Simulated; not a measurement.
Method: DFT PBE, scalar-relativistic, plane waves, PAW. All cells share a 420 eV cutoff and Γ-centred k meshes spaced at most about 0.3 Å⁻¹ (about 0.25 or finer for metals, 2π included). No spin polarisation.

These are static total energies at zero pressure.

Two relaxed structures of ZrZn3N2:

A.

```xyz
6
Lattice="3.2034 -4.0203 0.0000 3.2034 4.0203 0.0000 0.0000 0.0000 3.2111" Properties=species:S:1:pos:R:3 pbc="T T T"
Zr    3.2034    0.0000    0.0000
Zn    0.0000    0.0000    0.0000
Zn    1.6017   -2.0102    1.6055
Zn    1.6017    2.0102    1.6055
N     3.2034    2.1013    0.0000
N     3.2034   -2.1013    0.0000
```

B.

```xyz
6
Lattice="5.0982 0.0000 0.0000 -2.5491 4.4151 0.0000 0.0000 0.0000 3.3203" Properties=species:S:1:pos:R:3 pbc="T T T"
Zr    0.0000    0.0000    0.0000
Zn    2.5491    0.0000    1.6602
Zn    1.2745    2.2076    1.6602
Zn   -1.2745    2.2076    1.6602
N     0.0000    2.9434    0.0000
N     2.5491    1.4717    0.0000
```

Question: Which is lower in energy, and by how much?

Answer: A is lower, by 270 meV/atom. A has space group Cmmm (No. 65), 13.8 Å³/atom and no gap on its mesh; B has space group P6/mmm (No. 191), 12.5 Å³/atom and no gap. Counting N atoms around Zn and Zr (those within 1.25 times the shortest such distance or 1.15 times the sum of covalent radii, 1.27 where that leaves under three; the shortest distance is added where it exceeds 1.18 times the sum of covalent radii; a slash parts the counts of unlike sites), A has Zr 2, Zn 2/4 and B has Zr 6 from 2.9 Å, Zn 4. The lower one is the more open, so pressure narrows the difference. Even the lower one lies +0.08 eV/atom against the reference forms of the elements (uncorrected), a margin that errors in the energy of the gaseous reference can exceed. Both come from invented guesses.

Cells relaxed within their symmetry can be saddle points.
